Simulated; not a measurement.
input.yaml

```yaml
crystal:
  lattice:
    - [2.6461718168, 0.0, 0.0]
    - [0.0, 2.6461718168, 0.0]
    - [0.0, 0.0, 2.6461718168]
  atoms:
    - { symbol: Al, position: [0.0, 0.0, 0.0] }
hamiltonian:
  xc: lda
  pseudopotentials:
    kind: paw
    paw:
      Al: "pseudopotentials/Al.paw"
basis:
  ecutwfc: 420
  fft_grid_basis: typed
kpoints:
  mp_grid: { grid: [13, 13, 13], shift: [0, 0, 0] }
magnetization:
  spin_polarized: false
scf:
  occupations: { method: fermi_dirac, width: 0.1 }
  lower_state_search: "off"
output:
  stress: true
```

and its output:

```
Warning: the record states the generating functional pbe (its physics header spells it `PBE`), which answers neither for hamiltonian.xc's functional nor for the lda family's — results may be inconsistent (PPs are generated against a specific XC)
Engine: dft, aarch64-unknown-linux-gnu
Pseudopotentials: kind: paw
Pseudopotential: Al, paw, valence charge 3, recommended cutoff 420 eV (normal) 
Functional definition: SPW92
  exchange = slater_x
  correlation = pw_c
Crystal: 1 atoms, lattice volume = 18.529 Å³
Basis set: ecut = 420 eV, 365 PW (Γ)
Bands: 6, of which v1, the nominal top of the filled ones, is band 2 counted from 1 (1 counted from 0)
Symmetry: 48 space group operations
Space group: Pm-3m (ITA 221), of the structure as read, at distance tolerance 2.6e-5 Å
k-points: 84 of 2197
Non-local potential: Al, projectors of the file, l = 0: 2, l = 1: 2, l = 2: 1
PAW form: soft (Blöchl's): semilocal exchange-correlation on the pseudo side does not see the compensation charge
PAW frozen core: Al, regenerated for the run's functional, and the local potential with it (the file was generated under x = pbe(κ = 0.804, μ = 0.2195149727645171), c = pbe(β = 0.06672455060314922))
PAW one-centre angular grid: Al, 110 points (default); XC on 64 Gauss nodes
Initial density: superposition of atomic densities (neutral atoms: chi_scale 0, normalization atom), corrected by the library's trained network
Initial wavefunctions: pseudopotential atomic-orbital guess
Functional: x = slater, c = lda
SCF iter   1: F=—  HF=-512.487502 eV  |F-HF|=—  |Δ(HF+E_count)|=         —  Δρ=1.74e-3  dr2=3.74e-4  ethr=1.77e-3  ⟨swp⟩=5.0  Hψ=4617  notcnv=0
SCF iter   2: F=—  HF=-512.487488 eV  |F-HF|=—  |Δ(HF+E_count)|=   1.35e-5  Δρ=8.31e-4  dr2=7.60e-5  ethr=1.25e-5  ⟨swp⟩=1.2  Hψ=1201  notcnv=0
SCF iter   3: F=—  HF=-512.487505 eV  |F-HF|=—  |Δ(HF+E_count)|=   1.73e-5  Δρ=5.93e-5  dr2=3.60e-7  ethr=2.53e-6  ⟨swp⟩=2.0  Hψ=641  notcnv=0
iter 4 did not close the SCF: its close was put off for the readings that it lacked (scf_convergence_deferred on its scf_iter line)
SCF iter   4: F=-512.487506 eV  HF=-512.487506 eV  |F-HF|=1.25e-9  |Δ(HF+E_count)|=   2.69e-7  Δρ=3.50e-6  dr2=3.10e-9  ethr=1.20e-8  ⟨swp⟩=1.1  Hψ=530  notcnv=0
iter 5 did not close the SCF: its close was put off for the readings that it lacked (scf_convergence_deferred on its scf_iter line)
SCF iter   5: F=-512.487506 eV  HF=-512.487506 eV  |F-HF|=9.09e-13  |Δ(HF+E_count)|=  9.66e-10  Δρ=1.97e-7  dr2=3.40e-12  ethr=1.03e-10  ⟨swp⟩=2.0  Hψ=651  notcnv=0
SCF iter   6: F=-512.487506 eV  HF=-512.487506 eV  |F-HF|=1.14e-13  |Δ(HF+E_count)|=  1.25e-12  Δρ=2.14e-8  dr2=8.60e-14  ethr=1.00e-12  ⟨swp⟩=1.0  Hψ=1274  notcnv=0
SCF 1 converged in 6 iterations: F = -512.487506 eV  dr2 = 8.60e-14
SCF converged after 6 iterations
Free energy (F): -512.487506 eV
Harris-Foulkes:  -512.487506 eV  (|F-HF|=1.14e-13)
Internal energy: -512.470060 eV  (E = F + TS)
E sigma→0 (E₀):  -512.478783 eV
Entropy (-TS):   -0.017445 eV (-17.445 meV/atom)
Fermi energy:    6.161827 eV
--- Per-component energies (eV) ---
  E_band       = 6.852569
  E_kinetic    = 22.034838
  E_local      = 5.066627  (includes V_loc(G=0)·N_el)
  E_nonlocal   = 11.720554
  E_hartree    = 0.387677
  E_xc         = -38.834976
  E_vxc        = -28.597976  (∫ρ·V_xc dr)
  E_paw        = -443.421879  (= ΣΔE_a)
  E_vpaw       = -4.146823  (= ΣTr[D̂ρ^β])
  E_aug_tail   = -0.000004  (compensation charges beyond the density's cutoff)
  E_ewald      = -69.478614
  E_core_change = 0.055717  (= ΣΔE_core)
  E_smearing   = -0.017445  (= −TS)
  E_closure    = 0.000000  (closes the sum)
  Σ components = -512.487506   (vs F -512.487506, Δ=0.00e0)
--- Stress (GPa, compression-positive) ---
        2.781109       0.000000       0.000000
       -0.000000       2.781109       0.000000
        0.000000       0.000000       2.781109
  P = ⅓ Tr σ = 2.7811 GPa (27.811 kbar)
```

Cost: the run behind this took 0.38 s of wall time on 2 threads of Arm Neoverse V2. The host was shared with other jobs. The program was a development build.
